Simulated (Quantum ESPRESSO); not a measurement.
The system is TePd.

```
CELL_PARAMETERS angstrom
4.51725 0.00000 0.00000
0.00000 4.51725 0.00000
0.00000 0.00000 6.61412
ATOMIC_POSITIONS crystal
Pd 0.00000 0.00000 0.00000
Pd 0.50000 0.50000 0.00000
Te 0.50000 0.00000 0.26700
Te 0.00000 0.50000 0.73300
```

The cell was built by a generator and needn't be a form met in nature.

Base run:

| Property | Result |
| --- | --- |
| Program | Quantum ESPRESSO 7.5 |
| Functional | PBE |
| Potentials or basis | unnamed-code NC SR PBE |
| Cutoff | 1116 eV |
| Density cutoff | 4463 eV |
| k mesh | 4 × 4 × 3 |
| Occupations | gaussian, width 0.05 eV |
| Spin | collinear spin, ferromagnetic start |
| Starting moments | [2.0, 2.0, 0.0, 0.0] μB |
| Hubbard terms | Pd d U = 2 eV |

Its results: band gap on the k mesh none (metal or under the smearing width); pressure -9.0 GPa; net moment 0.18 μB per cell; site moments Pd +0.03; Te +0.03 μB; largest force 1.502 eV/Å.

Q: The run is repeated on the same cell with these changes: functional from PBE to revPBE. What comes out?

A: Band gap on the k mesh none (metal or under the smearing width); pressure -7.7 GPa; net moment 0.21 μB per cell; site moments Pd +0.04; Te +0.03 μB; largest force 1.414 eV/Å.

revPBE binds less tightly than PBE, so the same cell stands under more pressure.

Caveats: this functional lacks dispersion, which binds the layers, so the pressure and a relaxed spacing across them are unreliable; the U is typed as a test and isn't derived for this compound; forces of over 1 eV/Å show positions far from the minimum, so gaps and moduli don't describe the material at rest (some runs); the potentials were made for another functional, which shifts forces and pressure (some runs).

Wall time of the runs with 4 atoms in the input: revPBE+U single point, 2.6 min; PBE+U single point, 2.9 min. They ran on 2 MPI ranks of Arm Neoverse V2. Each time covers all that its run computed. The hosts were shared with other jobs, which can slow a run.
